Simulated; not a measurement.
## Mo3S4 at a changed volume — field gradients at the nuclei

The cell is an entry of the Crystallography Open Database (COD), relaxed with PBE at fixed cell and then changed (volume scaled by 0.94, ions relaxed).

Space group R-3:H (No. 148); a = 9.0122, c = 10.6579 Å, γ = 120.00°.

| site | Wyckoff | site symmetry | x | y | z |
| --- | --- | --- | --- | --- | --- |
| Mo | 18f | 1 | 0.8201 | 0.8382 | 0.3879 |
| S7 | 6c | 3. | 0.0000 | 0.0000 | 0.2129 |
| S9 | 18f | 1 | 0.9619 | 0.6746 | 0.4194 |

One atom of each set is listed; the run and its k-mesh use a cell of 14 atoms with edges of 6.30, 6.30, 6.30 Å.

Level of theory: DFT, PBE, plane waves and PAW, scalar-relativistic, 420 eV cutoff, Γ-centred 6×6×6 k-points, Fermi–Dirac smearing 0.05 eV.

Conventions: |V_zz| ≥ |V_yy| ≥ |V_xx|, η = (V_xx − V_yy)/V_zz, C_Q = eQV_zz/h.

95Mo: I = 5/2, Q = -22.00 mb; S-33: I = 3/2, Q = -69.40 mb. Quadrupole moments are those of Pyykkö's year-2017 table.

Problem. What field gradients does the calculation give at each kind of site?

Solution. 

```csv
site,atoms,first shell,V_zz (10²¹ V/m²),η,C_Q (MHz)
Mo,6,5 S at 2.38–2.46 Å; also 2 Mo at 2.68 Å,3.23,0.59,-1.72
S7,2,3 Mo at 2.42 Å,-0.88,0.00,1.47
S9,6,4 Mo at 2.38–2.46 Å,-4.23,0.93,7.10
```

An axis of threefold or higher order runs through S7, so V_zz lies along it and η is zero.

The run finds no gap above 0.1 eV (a metal, or nearly one), so the gradients can move by 10 % or more with the k-mesh. Without spin–orbit coupling (the program notes it for Mo) the gradients can shift by some per cent, and by up to a factor of two, as the program warns. At this changed cell the PBE pressure is 8 GPa. Where η is near 1 the sign of V_zz means little.

Time and hardware: the run behind this (14 atoms in its input) took 80 s of wall time on 4 threads of Intel Xeon Platinum 8259CL (Skylake/Cascade Lake), with a peak memory of 1.2 GiB. The command was `dft run input.yaml --threads 4 --pin off --max-ram 8192MiB --backend cpu --events-out ev --progress --plain --runs-dir out`. The host was shared, so the time is rough. The program was a development build.
